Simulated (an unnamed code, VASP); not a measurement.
**TePt in VASP and in the unnamed code**

```
Pt Te
1.0
     3.95488    0.00000    0.00000
    -1.97744    3.42502    0.00000
     0.00000    0.00000    3.85976
Pt Te
1 1
Direct
  0.00000 0.00000 0.00000
  0.66667 0.33333 0.50000
```

Measurements of this composition are mostly on another form, of space group No. 166.

Alike in both runs: task single point; functional PBE; k mesh 8 × 8 × 7; occupations fermi-dirac, width 0.05 eV; no spin polarisation.

|  | VASP | unnamed code |
| --- | --- | --- |
| version | VASP 6.6.1 | unnamed code |
| potentials or method | VASP PAW PBE potentials, release 64 (Pt, Te) | unnamed-code PAW |
| plane-wave cutoff (eV) | 520 | 420 |
| valence electrons in the cell | 16 | 34 |

|  | VASP | unnamed code | unnamed code less VASP |
| --- | --- | --- | --- |
| gap on the k mesh at the Fermi level (eV) | none | none | - |
| pressure (GPa) | -11.7 | -11.6 | +0.16 |
| largest component of the traceless stress (GPa) | 3.42 | 3.39 | -0.032 |

A gap of «none» marks a metal or a gap that the smearing closes. The functional is the same, so the differences come from potentials, cutoffs and numerics. The two sets of potentials don't hold the same shells in valence.

The runs have no spin-orbit coupling, so splittings on Pt, Te are missing.

Run times:

- unnamed code: 2.2 s of wall time on 1 thread of an Intel Xeon at 2.3 GHz, started by `dft run input.yaml --threads 1 --pin off --max-ram 3584MiB --backend cpu --events-out ev --progress --plain --runs-dir out`.

Each run was timed once on a host shared with other jobs, which can slow it. A time includes anything else that the run computed. The unnamed code was a development build. These times show the scale of the cost.
